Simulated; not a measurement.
Theory: DFT PBE, scalar-relativistic, plane waves, PAW. Several structures of TiPdSe₂ from a search were relaxed, and the powder pattern of one of them was computed from 10° to 70° in 2θ (λ = 1.5406 Å).

Cu Kα1 powder pattern (kinematic, no thermal factors).
```tsv
2θ (°)	relative intensity
13.67	100
21.86	8
25.87	82
34.11	27
35.43	6
41.84	2
42.02	73
44.56	32
46.83	16
47.69	14
50.16	2
52.24	23
53.04	16
56.86	7
58.17	3
61.65	2
62.77	2
64.85	10
66.63	5
67.31	10
```

**Question.** Which structure gives it?
A.

Space group P-3m1 (No. 164). a = 3.678 Å, b = 3.678 Å, c = 6.289 Å, α = 90.00°, β = 90.00°, γ = 120.00°
```tsv
atom	site	symmetry	x	y	z
Ti	1b	-3m.	0.0000	0.0000	0.5000
Pd	1a	-3m.	0.0000	0.0000	0.0000
Se	2d	3m.	0.6667	0.3333	0.7401
```

B.

Space group P-4m2 (No. 115). a = 4.063 Å, b = 4.063 Å, c = 6.472 Å, α = 90.00°, β = 90.00°, γ = 90.00°
| atom | site | symmetry | x | y | z |
| --- | --- | --- | --- | --- | --- |
| Ti | 1b | -4m2 | 0.5000 | 0.5000 | 0.0000 |
| Pd | 1a | -4m2 | 0.0000 | 0.0000 | 0.0000 |
| Se | 2g | 2mm. | 0.0000 | 0.5000 | 0.2322 |

C.

Space group P3m1 (No. 156). a = 3.895 Å, b = 3.895 Å, c = 6.314 Å, α = 90.00°, β = 90.00°, γ = 120.00°
```json
{"atom": "Ti", "site": "1b", "symmetry": "3m.", "x": "0.3333", "y": "0.6667", "z": "0.0147"}
{"atom": "Pd", "site": "1a", "symmetry": "3m.", "x": "0.0000", "y": "0.0000", "z": "0.3805"}
{"atom": "Se", "site": "1c", "symmetry": "3m.", "x": "0.6667", "y": "0.3333", "z": "0.2223"}
{"atom": "Se", "site": "1a", "symmetry": "3m.", "x": "0.0000", "y": "0.0000", "z": "0.7825"}
```

**Answer.** B. Its strongest line, at 2θ = 13.67°, has d = λ/(2 sin θ) = 6.473 Å and is the (0 0 1) reflection of the conventional P-4m2 cell with a = 4.063 Å, c = 6.472 Å. The others have their strongest lines at 39.0° (P3m1); 40.3° (P-3m1). In energy it is the lowest of those shown.

These are computed cells and needn't be stable.

Run times: 3 of the runs behind this (PBE cell relaxation; inputs of 4 atoms) needed 38 to 83 s of wall time each, on one thread of Intel Xeon 6975P-C (Granite Rapids). Launch command: `dft run input.yaml --threads 1 --pin off --max-ram 2560MiB --backend cpu --events-out ev --progress --plain --runs-dir out`. The hosts were shared, so the times are rough. The program was a development build.
